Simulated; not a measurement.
Structure: a 12-atom cell of HfSnO₄ built on tetragonal HfO2 (relaxed group P2_1/m) (no longer in that coordination), at its r2SCAN minimum. The symmetry is P2_1/m (No. 11, monoclinic); conventional cell a = 5.434 Å, b = 3.457 Å, c = 7.538 Å, β = 102.0°, 11.54 Å³ an atom. Around Hf lie 7 O at 2.03–2.36 Å; around O lie 3 Hf at 2.07–2.36 Å and 1 Sn at 2.09 Å; around O lie 3 Hf at 2.03–2.15 Å; around Sn lie 7 O at 2.04–2.36 Å; around O lie 3 Sn at 2.04–2.36 Å and 1 Hf at 2.12 Å; around O lie 3 Sn at 2.04–2.22 Å.

3 runs of a plane-wave code on this cell differ in the functional (and in the settings that go with it). Levels are in eV from each run's valence top; v1 is the last filled band, c1 the first empty one.

Run A, mean stress 0.0 GPa (compression positive):

| point | v2 | v1 | c1 | c2 |
| --- | --- | --- | --- | --- |
| Γ | -0.04 | -0.02 | 3.35 | 4.76 |
| Z | -0.12 | -0.12 | 5.75 | 5.75 |
| D | -0.13 | -0.13 | 5.25 | 5.25 |
| B | -0.25 | -0.06 | 3.87 | 5.21 |
| A | -0.15 | -0.06 | 4.67 | 4.97 |
| E | -0.15 | -0.15 | 5.72 | 5.72 |

Run B, mean stress -1.0 GPa (compression positive):

| point | v2 | v1 | c1 | c2 |
| --- | --- | --- | --- | --- |
| Γ | -0.07 | -0.02 | 4.32 | 5.83 |
| Z | -0.15 | -0.15 | 6.88 | 6.88 |
| D | -0.14 | -0.14 | 6.34 | 6.34 |
| B | -0.27 | -0.06 | 4.87 | 6.28 |
| A | -0.20 | -0.08 | 5.72 | 6.07 |
| E | -0.18 | -0.18 | 6.85 | 6.85 |

Run C, mean stress +6.9 GPa (compression positive):

| point | v2 | v1 | c1 | c2 |
| --- | --- | --- | --- | --- |
| Γ | -0.04 | -0.03 | 2.78 | 4.19 |
| Z | -0.12 | -0.12 | 5.15 | 5.15 |
| D | -0.12 | -0.12 | 4.64 | 4.64 |
| B | -0.25 | -0.07 | 3.33 | 4.59 |
| A | -0.14 | -0.07 | 4.06 | 4.40 |
| E | -0.15 | -0.15 | 5.09 | 5.09 |

Q: Match the runs to PBE, r2SCAN, HSE06.

A: A is r2SCAN, B is HSE06, C is PBE. In order of the gap: PBE 2.78, r2SCAN 3.35, HSE06 4.32 eV. The stress vanishes for r2SCAN, which relaxed the cell.

(Calculated; spin-unpolarised; the phase may be known or hypothetical.)

No spin-orbit coupling is included; it can move band edges with weight on the heavy atoms by tenths of an eV.

The stress of a hybrid is loosely converged in these runs.

The meshes of the hybrids are coarse, so their gaps aren't converged to the digits shown.

Wall times with 12 atoms in the input: PBE band structure, 16 s; r2SCAN single point, 27 s; r2SCAN relaxation, 37 s; HSE06 single point, 86 s; PBE relaxation, 4.7 min. They ran on one NVIDIA H100 GPU, with 2 threads of AMD EPYC 7R13 (Zen 3). The times give a sense of scale, and aren't a controlled comparison. The hosts were shared with other jobs. The program was a development build.
